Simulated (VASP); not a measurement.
# TePt (P-6m2) in VASP: equation of state

Aim: energy against volume of TePt in PBE, for its equilibrium volume and stiffness.

Program: VASP 6.6.1. These are calculated values, not measurements. Logs are shortened: lines on timing, memory, paths and dates and some standing lists are left out, and cuts for length are marked.

## Step 1: Starting point

The structure is hexagonal, space group P-6m2 (No. 187). The conventional cell has a = 3.955 Å, b = 3.955 Å, c = 3.860 Å, α = 90.00°, β = 90.00°, γ = 120.00°. Pt (site symmetry -6m2) has 6 Te at 2.99 Å as nearest neighbours. Around Te (site symmetry -6m2) lie 6 Pt at 2.99 Å.

Measurements of this composition are mostly on another form, of space group No. 166.

## Step 2: Equation of state, PBE, 24.57 Å³/atom (volume scaled by 0.94)

The input, INCAR:

```
SYSTEM = TePt
ALGO     = Normal         ! electronic algorithm
EDIFF    = 1E-7           ! SCF threshold, eV
ENCUT    = 520            ! plane-wave cutoff, eV
GGA      = PE             ! functional
ISIF     = 2              ! what is computed and relaxed
ISMEAR   = -1             ! smearing method
LASPH    = .True.         ! aspherical terms in the spheres
LCHARG   = .False.        ! write CHGCAR
LREAL    = .False.        ! projectors in reciprocal space
LWAVE    = .False.        ! write WAVECAR
NBANDS   = 15             ! bands
NELM     = 100            ! most SCF steps
PREC     = Accurate       ! precision mode
SIGMA    = 0.05           ! smearing width, eV
```

The input, KPOINTS:

```
k-points
0
Gamma
  8 8 7
  0 0 0
```

The input, POSCAR:

```
TePt
1.0
    3.8741414444      0.0000000000      0.0000000000
   -1.9370707271      3.3551049136      0.0000000000
    0.0000000000      0.0000000000      3.7809701100
Pt Te
1 1
Direct
    0.0000000000      0.0000000000      0.0000000000
    0.6666666667      0.3333333333      0.5000000000
```

Potentials or basis: VASP PAW PBE potentials, release 64 (Pt, Te).

On the command line:

```console
> cat potpaw_PBE.64/Pt/POTCAR potpaw_PBE.64/Te/POTCAR > POTCAR
> mpirun -np 1 vasp_std > vasp.out
```

OUTCAR:

```text
SYSTEM = TePt
   EDIFF = 1E-7
   ENCUT = 520
   GGA = PE
   ISIF = 2
   ISMEAR = -1
   LASPH = .True.
   LREAL = .False.
   NELM = 100
   PREC = Accurate

 Found     40 irreducible k-points:

 Following reciprocal coordinates:
            Coordinates               Weight
  0.000000  0.000000  0.000000      1.000000
  0.125000  0.000000  0.000000      6.000000
  0.250000  0.000000  0.000000      6.000000
  0.375000  0.000000  0.000000      6.000000
  0.500000  0.000000  0.000000      3.000000
  0.125000  0.125000  0.000000      6.000000
   k-points           NKPTS =     40   k-points in BZ     NKDIM =     40   number of bands    NBANDS=     15
   number of dos      NEDOS =    301   number of ions     NIONS =      2
   total plane-waves  NPLWV =  25200
   dimension x,y,z NGX =    30 NGY =   30 NGZ =   28
   dimension x,y,z NGXF=    60 NGYF=   60 NGZF=   56
   ions per type =               1   1
   NGX,Y,Z   is equivalent  to a cutoff of  12.87, 12.87, 12.31 a.u.
   NGXF,Y,Z  is equivalent  to a cutoff of  25.75, 25.75, 24.62 a.u.
 SYSTEM =  TePt
   PREC   = accura    normal or accurate (medium, high low for compatibility)
   ISTART =      0    job   : 0-new  1-cont  2-samecut
   ICHARG =      2    charge: 1-file 2-atom 10-const
   ISPIN  =      1    spin polarized calculation?
   LNONCOLLINEAR =      F non collinear calculations
   LSORBIT =      F    spin-orbit coupling
   LASPH  =      T    aspherical Exc in radial PAW
   ENCUT  =  520.0 eV  38.22 Ry    6.18 a.u.   7.20  7.20  7.03*2*pi/ulx,y,z
   NELM   =    100;   NELMIN=  2; NELMDL= -5     # of ELM steps
   EDIFF  = 0.1E-06   stopping-criterion for ELM
   LREAL  =      F    real-space projection
   EDIFFG = 0.1E-05   stopping-criterion for IOM
   NSW    =      0    number of steps for IOM
   IBRION =     -1    ionic relax: 0-MD 1-quasi-New 2-CG
   NFREE  =      0    steps in history (QN), initial steepest desc. (CG)
   ISIF   =      2    stress and relaxation
   ISYM   =      2    0-nonsym 1-usesym 2-fastsym
   POTIM  = 0.5000    time-step for ionic-motion
   TEBEG  =    0.0;   TEEND  =   0.0 temperature during run
   PSTRESS=    0.0 pullay stress
   NELECT =      16.0000    total number of electrons
   NUPDOWN=      -1.0000    fix difference up-down
   EMIN   =  10.00;   EMAX   =-10.00  energy-range for DOS
   EFERMI =   0.00;   METHOD = LEGACY
   ISMEAR =    -1;   SIGMA  =   0.05  broadening in eV -4-tet -1-fermi 0-gaus
   EFERMI_NEDOS =   21; number of points for ismear=-14 and -15
   IALGO  =     38    algorithm
   IMIX   =      4    mixing-type and parameters
     AMIX     =   0.40;   BMIX     =  1.00
     AMIX_MAG =   1.60;   BMIX_MAG =  1.00
  volume/ion in A,a.u.               =      24.57       165.83
  Fermi-wavevector in a.u.,A,eV,Ry     =   1.126211  2.128231 17.256975  1.268352
  Thomas-Fermi vector in A             =   2.262892
   LORBIT       =      0    0 simple, 1 ext, 2 COOP (PROOUT), +10 PAW based schemes
   GGA     = PE    functional components
[... 5 lines left out ...]
 non-spin polarized calculation
  energy-cutoff  :      520.00
  volume of cell :       49.15
 maximum number of plane-waves:      1335
 NGX is ok and might be reduce to    30
   NGX = 15   NGY = 15   NGZ = 15

 number of electron      15.9999998 magnetization

 Free energy of the ion-electron system (eV)
  ---------------------------------------------------
  ext. energy  EPLUGINS =         0.00000000
  ---------------------------------------------------
  free energy    TOTEN  =        -8.94527724 eV

  energy without entropy =       -8.93357674  energy(sigma->0) =       -8.93942699

 E-fermi :   7.4950     XC(G=0): -10.6044

 val. band max:        7.4507466447   @ k =   0.3750   0.0000   0.1429
 cond. band min:       7.5103931284   @ k =   0.2500   0.2500   0.2857
 fundamental gap:      0.0596464838
 Fermi energy:         7.4950308344

 k-point     1 :       0.0000    0.0000    0.0000
  band No.  band energies     occupation
      1      -5.5518      2.00000
      2       4.0675      2.00000
      3       4.0675      2.00000
      4       4.1095      2.00000
      5       5.2239      2.00000
      6       5.2239      2.00000
      7       5.9276      2.00000
      8       8.2105      0.00000
      9       8.5290      0.00000
     10       8.5290      0.00000
     11      13.5672      0.00000
     12      14.0404      0.00000
     13      14.0404      0.00000
     14      17.8928      0.00000
     15      19.6938      0.00000

 k-point     2 :       0.1250    0.0000    0.0000
  band No.  band energies     occupation
      1      -5.4018      2.00000
      2       3.6334      2.00000
      3       4.1660      2.00000
      4       4.2573      2.00000
      5       4.7084      2.00000
      6       5.2071      2.00000
      7       6.6399      2.00000
      8       7.0329      1.99981
      9       8.1514      0.00000
     10       9.5671      0.00000
     11      13.2324      0.00000
     12      14.5487      0.00000
     13      14.7001      0.00000
     14      18.0194      0.00000
     15      18.7977      0.00000
[... 41 lines left out ...]
      3       3.7306      2.00000
      4       4.3589      2.00000
      5       5.0753      2.00000
      6       5.1114      2.00000
      7       5.9531      2.00000
      8       6.2690      2.00000
      9       9.1273      0.00000
     10      10.0435      0.00000
     11      12.9896      0.00000
     12      14.7554      0.00000
     13      15.7628      0.00000
     14      18.3890      0.00000
     15      20.1822      0.00000

 k-point     6 :       0.1250    0.1250    0.0000
  band No.  band energies     occupation
      1      -5.1212      2.00000
      2       2.9970      2.00000
      3       4.2843      2.00000
      4       4.3008      2.00000
      5       4.4096      2.00000
      6       5.1638      2.00000
      7       6.3396      2.00000
      8       7.4211      1.62859
      9       7.4294      1.57576
     10      10.2598      0.00000
     11      13.3233      0.00000
     12      14.6003      0.00000
     13      15.9686      0.00000
     14      16.8223      0.00000
     15      20.0542      0.00000

 [... further k-points ...]

------------------------ aborting loop because EDIFF is reached ----------------------------------------

  FORCE on cell =-STRESS in cart. coord.  units (eV):
  Direction    XX          YY          ZZ          XY          YZ          ZX
  --------------------------------------------------------------------------------------
  -------------------------------------------------------------------------------------
  Total       -2.1401586     -2.1401586     -3.5111620      0.0000000      0.0000000      0.0000000
  in kB      -69.7704815    -69.7704817   -114.4660320      0.0000001      0.0000000      0.0000000
  external PRESSURE =     -84.6689984 kB  Pullay stress =       0.0000000 kB

 VOLUME and BASIS-vectors are now :
 -----------------------------------------------------------------------------
  energy-cutoff  :      520.00
  volume of cell :       49.15
      direct lattice vectors                 reciprocal lattice vectors
     3.874141444  0.000000000  0.000000000     0.258121706  0.149026637  0.000000000
    -1.937070727  3.355104914  0.000000000     0.000000000  0.298053273  0.000000000
     0.000000000  0.000000000  3.780970110     0.000000000  0.000000000  0.264482387

 POSITION                                       TOTAL-FORCE (eV/Angst)
 -----------------------------------------------------------------------------------
      0.00000      0.00000      0.00000        -0.000000      0.000000      0.000000
      1.93707      1.11837      1.89049         0.000000     -0.000000      0.000000
 -----------------------------------------------------------------------------------
    total drift:                               -0.000000     -0.000000      0.000000

  FREE ENERGIE OF THE ION-ELECTRON SYSTEM (eV)
  ---------------------------------------------------
  free  energy   TOTEN  =        -8.9452772391 eV

  energy  without entropy=       -8.9335767439  energy(sigma->0) =       -8.93942699
```

OSZICAR:

```text
N       E                     dE             d eps       ncg     rms          rms(c)
DAV:   1     0.651113861617E+02    0.65111E+02   -0.67571E+03  1224   0.911E+02
DAV:   2    -0.699856444933E+01   -0.72110E+02   -0.64915E+02  1473   0.174E+02
DAV:   3    -0.906029328274E+01   -0.20617E+01   -0.20383E+01  1494   0.294E+01
DAV:   4    -0.908084003090E+01   -0.20547E-01   -0.20545E-01  1539   0.328E+00
DAV:   5    -0.908124673712E+01   -0.40671E-03   -0.40670E-03  1585   0.455E-01    0.107E+01
DAV:   6    -0.897386039560E+01    0.10739E+00   -0.22542E-01  1361   0.413E+00    0.647E+00
DAV:   7    -0.895362330815E+01    0.20237E-01   -0.56687E-02  1277   0.201E+00    0.247E+00
DAV:   8    -0.894611814284E+01    0.75052E-02   -0.40502E-02  1431   0.177E+00    0.865E-01
DAV:   9    -0.894546700101E+01    0.65114E-03   -0.15669E-03  1382   0.285E-01    0.224E-01
DAV:  10    -0.894527460892E+01    0.19239E-03   -0.51320E-04  1522   0.174E-01    0.532E-02
DAV:  11    -0.894527652562E+01   -0.19167E-05   -0.11774E-05  1487   0.249E-02    0.112E-02
DAV:  12    -0.894527688919E+01   -0.36356E-06   -0.24271E-07  1564   0.359E-03    0.115E-02
DAV:  13    -0.894527736145E+01   -0.47227E-06   -0.14126E-07  1319   0.255E-03    0.448E-03
DAV:  14    -0.894527725238E+01    0.10908E-06   -0.77056E-09   866   0.699E-04    0.754E-04
DAV:  15    -0.894527723912E+01    0.13254E-07   -0.74121E-10   747   0.184E-04
   1 F= -.89452772E+01 E0= -.89394270E+01  d E =-.117005E-01
```

stdout:

```text
POSCAR found type information on POSCAR PtTe
 POSCAR found :  2 types and       2 ions
 scaLAPACK will be used
 LDA part: xc-table for (Slater+PW92), standard interpolation
 POSCAR, INCAR and KPOINTS ok, starting setup
 FFT: planning ... GRIDC
 FFT: planning ... GRID_SOFT
 FFT: planning ... GRID
 WAVECAR not read
 entering main loop
```

Run time: 32 s. Hardware: 1 thread of Intel Xeon Platinum 8259CL at 2.50GHz (Skylake/Cascade Lake), shared host; peak memory 0.18 GiB.

What came out:

```
Free energy            : -8.9453 eV
Pressure               : -8.5 GPa
Band gap on the k mesh : none (metal or under the smearing width)
```

## Step 3: Equation of state, PBE, 25.10 Å³/atom (volume scaled by 0.96)

The input, INCAR:

```
PREC = Accurate
ENCUT = 520
EDIFF = 1E-7
ISMEAR = -1
SIGMA = 0.05
LREAL = False
LASPH = True
NELM = 60
ALGO = Normal
ISIF = 2
LWAVE = False
LCHARG = False
GGA = PE
NBANDS = 15
```

The input, KPOINTS:

```
Automatic mesh
0
Gamma
  8 8 7
```

The input, POSCAR:

```
TePt
1.0
    3.9014250295      0.0000000000      0.0000000000
   -1.9507125197      3.3787331915      0.0000000000
    0.0000000000      0.0000000000      3.8075975373
Pt Te
1 1
Direct
    0.0000000000      0.0000000000      0.0000000000
    0.6666666667      0.3333333333      0.5000000000
```

Potentials or basis: VASP PAW PBE potentials, release 64 (Pt, Te).

On the command line:

```console
> cat potpaw_PBE.64/Pt/POTCAR potpaw_PBE.64/Te/POTCAR > POTCAR
> mpirun -np 1 vasp_std > vasp.out
```

Wall time 29 s (1 thread of Intel Xeon Platinum 8259CL at 2.50GHz (Skylake/Cascade Lake), shared host); peak memory 0.18 GiB.

The run converged. Its results:

| Item | Value |
| --- | --- |
| Free energy | -8.8860 eV |
| Pressure | -9.7 GPa |
| Band gap on the k mesh | none (metal or under the smearing width) |

(Continued in part 2 of 2.)
